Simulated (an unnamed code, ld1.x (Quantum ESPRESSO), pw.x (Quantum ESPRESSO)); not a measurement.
**Ru (Z = 44): does the PAW potential hold in the solid?**

ld1.x (Quantum ESPRESSO) 7.5 input, shortened:

```
&input
   title='Ru', zed=44., rel=1, dft='PBE', iswitch=3,
   config='[Kr] 4d7.5 5s0.5 5p0'
 /
 &inputp
   pseudotype=3, lpaw=.true., tm=.true., lloc=-1, rcloc=1.85,
   nlcc=.true., new_core_ps=.true., rcore=1.10,
   which_augfun='BG', rmatch_augfun=1.05
 /
6
4S  1  0   2.00   0.00  1.50  1.70  0.0
5S  2  0   0.50   0.00  1.50  1.70  0.0
4P  2  1   6.00   0.00  1.50  1.80  0.0
5P  3  1   0.00   0.00  1.50  1.80  0.0
4D  3  2   7.50   0.00  1.40  1.85  0.0
4D  3  2   0.00   1.50  1.40  1.85  0.0
 &test
   configts(1)='4s2 4p6 4d7.5 5s0.5 5p0'
 /
```

Crystal test: bcc Ru in pw.x 7.5, no spin, 15³ k-points, Fermi–Dirac smearing 0.01 Ry, cutoffs 70/560 Ry. The reference is all-electron LAPW (unnamed code) with the same functional, mesh and smearing; V0 and B0 come from Birch–Murnaghan fits to the pressures at five volumes. Errors are pseudo minus all-electron; Δ is the rms difference of the E(V) curves that follow from these fits, minima aligned, over ±6 % about the mean V0. Mesh and smearing are coarse, so the numbers serve the comparison and aren't converged zero-temperature values; the lattice is a test structure that the element need not adopt.

```csv
V (Å³/atom),P all-electron (GPa),P pseudo (GPa)
13.482,18.03,214424.72
13.837,9.23,206088.36
14.192,1.63,203169.37
14.547,-4.93,198593.26
14.902,-10.59,187099.39
```

All-electron: a0 = 3.056 Å (V0 = 14.28 Å³/atom), B0 = 274.2 GPa.

Pseudopotential: converged, but broken (pressure over 100 GPa off). The pressure does not cross zero within the volumes sampled, so no fit is given. Atomic configuration tests: test run stopped at test 1 of 7 (negative rho). A pressure error of this size marks a broken potential; the numbers have no physical meaning.

Input at the middle volume:

```
&control
  calculation='scf', prefix='x', pseudo_dir='./', outdir='./tmp', tstress=.true., disk_io='none'
/
&system
  ibrav=0, nat=1, ntyp=1, ecutwfc=70, ecutrho=560, nbnd=16,
  occupations='smearing', smearing='fd', degauss=0.01
/
&electrons
  conv_thr=1e-09, mixing_beta=0.4, electron_maxstep=70
/
ATOMIC_SPECIES
Ru 1.0 Ru.UPF
CELL_PARAMETERS angstrom
  -1.52520377 1.52520377 1.52520377
  1.52520377 -1.52520377 1.52520377
  1.52520377 1.52520377 -1.52520377
ATOMIC_POSITIONS crystal
Ru 0.0000 0.0000 0.0000
K_POINTS automatic
15 15 15 0 0 0
```

```bash
pw.x < Ru.scf.in > Ru.scf.out
```

Lines of the output:

```
Message from routine setup:
     using ibrav=0 with symmetry is DISCOURAGED, use correct ibrav instead
     lattice parameter (alat)  =       4.9921  a.u.
     unit-cell volume          =      95.7724 (a.u.)^3
     number of electrons       =        16.00
     number of Kohn-Sham states=           16
     kinetic-energy cutoff     =      70.0000  Ry
     charge density cutoff     =     560.0000  Ry
     scf convergence threshold =      1.0E-09
     Exchange-correlation= SLA  PW   PBX  PBC
     number of k points=   120  Fermi-Dirac smearing, width (Ry)=  0.0100
     iteration #  1     ecut=    70.00 Ry     beta= 0.40
     negative rho (up, down):  1.179E+02 0.000E+00
     total energy              =   -2128.71362954 Ry
     estimated scf accuracy    <     703.72827545 Ry
     iteration #  2     ecut=    70.00 Ry     beta= 0.40
     negative rho (up, down):  2.262E+02 0.000E+00
     total energy              =   -2596.60106979 Ry
     estimated scf accuracy    <   66730.43071939 Ry
     iteration #  3     ecut=    70.00 Ry     beta= 0.40
     negative rho (up, down):  2.971E+02 0.000E+00
     total energy              =   -2434.14589605 Ry
     estimated scf accuracy    <   62397.81648554 Ry
     iteration #  4     ecut=    70.00 Ry     beta= 0.40
     negative rho (up, down):  3.336E+02 0.000E+00
     total energy              =  -18322.35711760 Ry
     estimated scf accuracy    <   63615.32197998 Ry
     iteration #  5     ecut=    70.00 Ry     beta= 0.40
     negative rho (up, down):  3.575E+02 0.000E+00
     total energy              =  -34926.00438927 Ry
     estimated scf accuracy    <   97933.15738883 Ry
     iteration #  6     ecut=    70.00 Ry     beta= 0.40
     negative rho (up, down):  3.711E+02 0.000E+00
     total energy              =  -41257.20163745 Ry
     estimated scf accuracy    <  103739.87456510 Ry
     iteration #  7     ecut=    70.00 Ry     beta= 0.40
     negative rho (up, down):  3.769E+02 0.000E+00
     total energy              =  -41678.44746728 Ry
     estimated scf accuracy    <  107258.54793105 Ry
     iteration #  8     ecut=    70.00 Ry     beta= 0.40
     negative rho (up, down):  3.807E+02 0.000E+00
     total energy              =  -42188.16857803 Ry
     estimated scf accuracy    <  107899.49435005 Ry
     [... 14 iterations left out ...]
     iteration # 23     ecut=    70.00 Ry     beta= 0.40
     c_bands:  2 eigenvalues not converged
     c_bands:  3 eigenvalues not converged
     c_bands:  1 eigenvalues not converged
     c_bands:  2 eigenvalues not converged
     c_bands:  1 eigenvalues not converged
     c_bands:  3 eigenvalues not converged
     c_bands:  1 eigenvalues not converged
     c_bands:  2 eigenvalues not converged
     [... 18 repeated lines left out ...]
     negative rho (up, down):  3.991E+02 0.000E+00
     total energy              =  -19632.72040100 Ry
     estimated scf accuracy    <       0.00052481 Ry
     iteration # 24     ecut=    70.00 Ry     beta= 0.40
     [... 92 repeated lines left out ...]
     negative rho (up, down):  3.991E+02 0.000E+00
     total energy              =  -19632.71539366 Ry
     estimated scf accuracy    <       0.00000258 Ry
     iteration # 25     ecut=    70.00 Ry     beta= 0.40
     [... 87 repeated lines left out ...]
     negative rho (up, down):  3.991E+02 0.000E+00
     total energy              =  -19632.71231988 Ry
     estimated scf accuracy    <       0.00000076 Ry
     iteration # 26     ecut=    70.00 Ry     beta= 0.40
     [... 84 repeated lines left out ...]
     negative rho (up, down):  3.991E+02 0.000E+00
     total energy              =  -19632.71059765 Ry
     estimated scf accuracy    <          8.3E-09 Ry
     iteration # 27     ecut=    70.00 Ry     beta= 0.40
     [... 77 repeated lines left out ...]
     negative rho (up, down):  3.991E+02 0.000E+00
     total energy              =  -19632.70958057 Ry
     estimated scf accuracy    <          3.5E-09 Ry
     iteration # 28     ecut=    70.00 Ry     beta= 0.40
     [... 52 repeated lines left out ...]
     negative rho (up, down):  3.991E+02 0.000E+00
     total energy              =  -19632.70897922 Ry
     estimated scf accuracy    <       0.00000001 Ry
     iteration # 29     ecut=    70.00 Ry     beta= 0.40
     [... 44 repeated lines left out ...]
     negative rho (up, down):  3.991E+02 0.000E+00
     total energy              =  -19632.70861770 Ry
     estimated scf accuracy    <          1.3E-09 Ry
     iteration # 30     ecut=    70.00 Ry     beta= 0.40
     [... 42 repeated lines left out ...]
     negative rho (up, down):  3.991E+02 0.000E+00
     the Fermi energy is -5110.2466 ev
!    total energy              =  -19632.70806866 Ry
     estimated scf accuracy    <          2.8E-11 Ry
     smearing contrib. (-TS)   =      -0.01338382 Ry
     The total energy is F=E-TS. E is the sum of the following terms:
     one-electron contribution =     264.23093345 Ry
     hartree contribution      =   76007.26788287 Ry
     xc contribution           =    1743.08881046 Ry
     ewald contribution        =    -161.61927271 Ry
     one-center paw contrib.   =  -97485.66303891 Ry
     convergence has been achieved in  30 iterations
     negative rho (up, down):  3.991E+02 0.000E+00
          total   stress  (Ry/bohr**3)                   (kbar)     P=  2031693.70
     Message from routine punch:
     Nothing written, as per user request (disk_io='none')
```

The run at the middle volume (120 k-points, 30 iterations) took about 2 min on one core of a shared host (Neoverse-V2, 96 threads, 742 GiB, load 33).
